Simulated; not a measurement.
## Pb, diamond: geometry optimisation

The calculation used DFT, BLYP, plane waves (420 eV) with PAW, scalar-relativistic. The PAW files were generated under PBE, with cores re-solved for the functional.

k-point mesh 8×8×8, Fermi-Dirac smearing 0.1 eV, no spin polarisation. Cell and atoms relax.

Starting structure:

```cif
data_structure
_symmetry_space_group_name_H-M 'P 1'
_symmetry_Int_Tables_number 1
_cell_length_a 4.8744
_cell_length_b 4.8744
_cell_length_c 4.8744
_cell_angle_alpha 60.000
_cell_angle_beta 60.000
_cell_angle_gamma 60.000
_cell_volume 81.89
loop_
_atom_site_label
_atom_site_type_symbol
_atom_site_fract_x
_atom_site_fract_y
_atom_site_fract_z
_atom_site_occupancy
Pb1 Pb 0.12500 0.12500 0.12500 1
Pb2 Pb 0.87500 0.87500 0.87500 1
```

**Question.** What cell does the relaxation end in?

**Answer.** Fd-3m with a = 7.238 Å; 47.40 Å³ per atom against 40.95 at the start (15.8 %).

**Question.** How much energy does the relaxation gain?

**Answer.** 75.5 meV per atom.

Path of the relaxation (the plane waves are chosen anew near the end, which can shift the energy a little):

| step | E − E(final) (meV/atom) | V (Å³/atom) | P (GPa) | max force (eV/Å) |
| --- | --- | --- | --- | --- |
| 0 | 75.51 | 40.947 | 4.29 | 0.000 |
| 1 | 0.62 | 47.232 | 0.10 | 0.000 |
| 2 | 0.56 | 47.402 | 0.02 | 0.000 |
| 3 | 0.00 | 47.402 | 0.02 | 0.000 |

Cost: the BLYP relaxation behind this (2 atoms in its input) needed 5.3 s of wall time on 2 threads (processor not recorded). The program was a development build.
